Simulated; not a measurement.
The calculation used DFT PBE, scalar-relativistic, plane waves, PAW. Cutoff 420 eV, Γ-centred meshes of about 0.25 Å⁻¹ or finer for metals and 0.3 Å⁻¹ for insulators (2π included), Gaussian smearing. No spin polarisation.

All energies are static (0 K, no zero-point motion).

Two relaxed structures of Si₆Ge:

A.

```xyz
7
Lattice="2.6064 -2.7000 0.0000 2.6064 2.7000 0.0000 -1.3458 0.0000 8.7574" Properties=species:S:1:pos:R:3 pbc="T T T"
Si    1.2099    1.2004    0.1870
Si    1.2099   -1.2004    0.1870
Si    3.3077    0.0000    7.1480
Si    1.5221   -1.1906    5.3825
Si    1.5221    1.1906    5.3825
Si    2.8767    0.0000    1.8695
Ge   -0.2677    0.0000    3.5117
```

B.

```xyz
7
Lattice="-2.2226 2.6491 4.7433 2.2226 -2.6491 4.7433 2.2226 2.6491 -4.7433" Properties=species:S:1:pos:R:3 pbc="T T T"
Si    2.2226    1.3362    3.4779
Si    0.0000    3.9853    1.2654
Si    0.0000    1.3128    1.2654
Si    2.2226   -1.3362    3.4779
Si    0.0000    2.6491    3.4362
Si    2.2226    0.0000    1.3071
Ge    0.0000    0.0000    4.7433
```

Question: Which form is favoured at zero pressure, and by what margin per atom?

Answer: A is lower, by 20 meV/atom. A has space group Cm (No. 8), 17.6 Å³/atom and no gap on its mesh; B has space group Immm (No. 71), 16.0 Å³/atom and no gap. Counting Si atoms around Ge (those within 1.25 times the shortest such distance or 1.15 times the sum of covalent radii; the shortest distance is added where it is long for a bond), A has Ge 5 and B has Ge 12 from 2.9 Å. The lower one is the more open, so pressure narrows the difference. Even the lower one lies +0.41 eV/atom against the reference forms of the elements (uncorrected), so neither is stable at this level. In A, around Si on a site of symmetry 1 lie 7 Si at 2.40–2.79 Å and 1 Si at 3.00 Å; Si on a site of symmetry m is surrounded by 4 Si at 2.46–2.49 Å and 4 Si at 2.78–2.79 Å; Ge is surrounded by 3 Si at 2.54–2.64 Å and 2 Si at 2.85 Å; 2 more sites not described. In B, around Si on a site of symmetry m lie 6 Si at 2.53–2.67 Å, 2 Ge at 2.89 Å and 2 Si at 3.14 Å; Si on a site of symmetry mm2 has 7 Si at 2.55–2.61 Å and 2 Ge at 2.95 Å; around Ge lie 12 Si at 2.89–2.95 Å. Both come from trial cells of a structure search, whose lowest cell (Pm, 19.5 Å³/atom) lies 188 meV/atom below the lower of the two.

For metals, differences of a few meV/atom aren't resolved. With atoms moved at random, A came back. B had no clear such test and can be a saddle point. Some structure types and database cells were kept out of the candidates from the start, so a known form may be missing.

Timing: 3 of the runs behind this (PBE cell relaxation; inputs of 7 to 14 atoms) took 2.1 to 3 min of wall time each, on 1 to 4 threads of Intel Xeon Platinum 8488C (Sapphire Rapids). Launch command of the longest: `dft run input.yaml --threads 1 --pin off --max-ram 2560MiB --backend cpu --events-out ev --progress --plain --runs-dir out`. The hosts were shared with other jobs. The program was a development build.
